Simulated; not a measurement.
The calculation used an electronic-structure code, DFT PBE, scalar-relativistic, plane waves, PAW. Several structures of TlSi2 were relaxed, and the powder pattern of one of them was computed from 10° to 70° in 2θ (λ = 1.5406 Å; lines under 1 % are left out).

Cu Kα1 powder pattern (kinematic, no thermal factors).
2θ (°) (relative intensity): 23.06 (100), 26.69 (26), 38.10 (69), 45.01 (53), 47.13 (8), 54.99 (12), 60.41 (23), 62.15 (11), 68.86 (25)

Question: Which structure gives it?
A.

Space group R3m:H (No. 160). a = 3.822 Å, b = 3.822 Å, c = 17.441 Å, α = 90.00°, β = 90.00°, γ = 120.00°
```csv
atom,site,symmetry,x,y,z
Tl,3a,3m,0.0000,0.0000,0.2113
Si,3a,3m,0.0000,0.0000,0.0213
Si,3a,3m,0.6667,0.3333,0.0668
```

B.

Space group Fm-3m (No. 225). a = 6.674 Å, b = 6.674 Å, c = 6.674 Å, α = 90.00°, β = 90.00°, γ = 90.00°
| atom | site | symmetry | x | y | z |
| --- | --- | --- | --- | --- | --- |
| Tl | 4a | m-3m | 0.0000 | 0.0000 | 0.0000 |
| Si | 8c | -43m | 0.2500 | 0.7500 | 0.7500 |

C.

Space group P-62m (No. 189). a = 8.506 Å, b = 8.506 Å, c = 3.766 Å, α = 90.00°, β = 90.00°, γ = 120.00°
```
atom  site  symmetry       x       y       z
  Tl    2c      -6.. 0.3333  0.6667  0.0000
  Tl    1b      -62m  0.0000  0.0000  0.5000
  Si    3f       m2m  0.2856  0.0000  0.0000
  Si    3g       m2m  0.4537  0.0000  0.5000
```

Answer: B. Its strongest line, at 2θ = 23.06°, has d = λ/(2 sin θ) = 3.853 Å and is the (1 1 1) reflection of the conventional Fm-3m cell with a = 6.674 Å. The others have their strongest lines at 28.8° (A); 20.9° (C).

The cells needn't be stable.
